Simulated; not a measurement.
**Relaxing CdGe**

The calculation used an electronic-structure code, DFT PBE, scalar-relativistic, plane waves, PAW.

The start puts CdGe on the CuAu (L1_0) structure type (P4/mmm, No. 123), with Cd in place of Cu, Ge in place of Au, at a guessed volume.

Input of the last, converged step (default PAW datasets):

```yaml
crystal:
  lattice:
    - [3.2145944035, 0.0, 0.0]
    - [0.0, 3.2145944035, 0.0]
    - [0.0, 0.0, 4.2134148075]
  atoms:
    - { symbol: Cd, position: [0.5, 0.5, 0.5] }
    - { symbol: Ge, position: [0.0, 0.0, 0.0] }
basis:
  ecutwfc: 420
kpoints:
  mp_grid: { grid: [14, 14, 10] }
hamiltonian:
  xc: pbe
scf:
  occupations: { method: gaussian, width: 0.1 }
output:
  forces: true
  stress: true
  eigenvalues: true
relax:
  adjacent_minimum: "off"
  f_tol: 0.01
  max_steps: 80
  cell: { stress_tol: 0.05 }
```

It can be run as:

```bash
dft run input.yaml --threads 1 --pin off --backend cpu --events-out ev --progress --plain --runs-dir out  # memory cap (--max-ram) not shown
```

End of the output:

```
SCF converged after 4 iterations
Free energy (F): -12549.037163 eV
Harris-Foulkes:  -12549.037163 eV  (|F-HF|=3.64e-12)
Internal energy: -12549.033936 eV  (E = F + TS)
E sigma→0 (E₀):  -12549.035549 eV
Entropy (-TS):   -0.003227 eV (-1.614 meV/atom)
Fermi energy:    12.075504 eV
--- Per-component energies (eV) ---
  E_band       = -542.496081
  E_kinetic    = 614.155385
  E_local      = -5268.728877  (includes V_loc(G=0)·N_el)
  E_nonlocal   = 446.732968
  E_hartree    = 2397.582641
  E_xc         = -252.227555
  E_vxc        = -285.972768  (∫ρ·V_xc dr)
  E_paw        = -6097.911905  (= ΣΔE_a)
  E_vpaw       = -843.848362  (= ΣTr[D̂ρ^β])
  E_aug_tail   = 0.000309  (compensation charges beyond the density's cutoff)
  E_ewald      = -4388.636901
  E_smearing   = -0.003227  (= −TS)
  E_closure    = 0.000000  (closes the sum)
  Σ components = -12549.037163   (vs F -12549.037163, Δ=0.00e0)
--- Forces (eV/Å), atoms counted from 1 ---
  atom   1  Cd     0.00000000     0.00000000     0.00000000
  atom   2  Ge     0.00000000     0.00000000     0.00000000
  max |Σ_I F_I| component: 4.73e-30 eV/Å
--- Stress (GPa, compression-positive) ---
       -0.001158       0.000000       0.000000
        0.000000      -0.001158       0.000000
        0.000000       0.000000      -0.009548
  P = ⅓ Tr σ = -0.0040 GPa (-0.040 kbar)
--- Relaxed structure (9 steps of the walk, 9 accepted, 2 SCFs on fresh bases) ---
  F+E_penalty+E_count = -12549.03716285 eV   max|allowed force component| = 3.944e-30 eV/Å   (the final SCF, on the basis selected at the relaxed cell)
  cell:  # Å, volume = 42.9082 Å³
    - [3.066618, 0.000000, 0.000000]
    - [0.000000, 3.066618, 0.000000]
    - [0.000000, 0.000000, 4.562685]
  atoms:
    - { symbol: Cd, position: [0.5, 0.5, 0.5] }
    - { symbol: Ge, position: [0.000000, 0.000000, 0.000000] }
```

Total energies depend on the potentials used, so only differences within one code and one set of settings carry meaning.

The result has space group P4/mmm (No. 123). Cd has 4 Cd at 3.07 Å and 8 Ge at 3.15 Å; around Ge lie 4 Ge at 3.07 Å and 8 Cd at 3.15 Å.

Against the elements it lies at 0.20 eV/atom. Formation energies are uncorrected and refer to the elements' standard structures at the same level.

The k mesh leaves about 4 meV/atom of noise in metals.

Symmetry constrained the relaxation, so the result can be a saddle point.

Run times: 4 timed runs behind this (inputs of 2 atoms) took 1.4 to 94 s of wall time each, on one thread (processor not recorded). For example: PBE single point, 1.4 s; PBE cell relaxation, 94 s. The times give a sense of scale, and aren't a controlled comparison. The program was a development build.
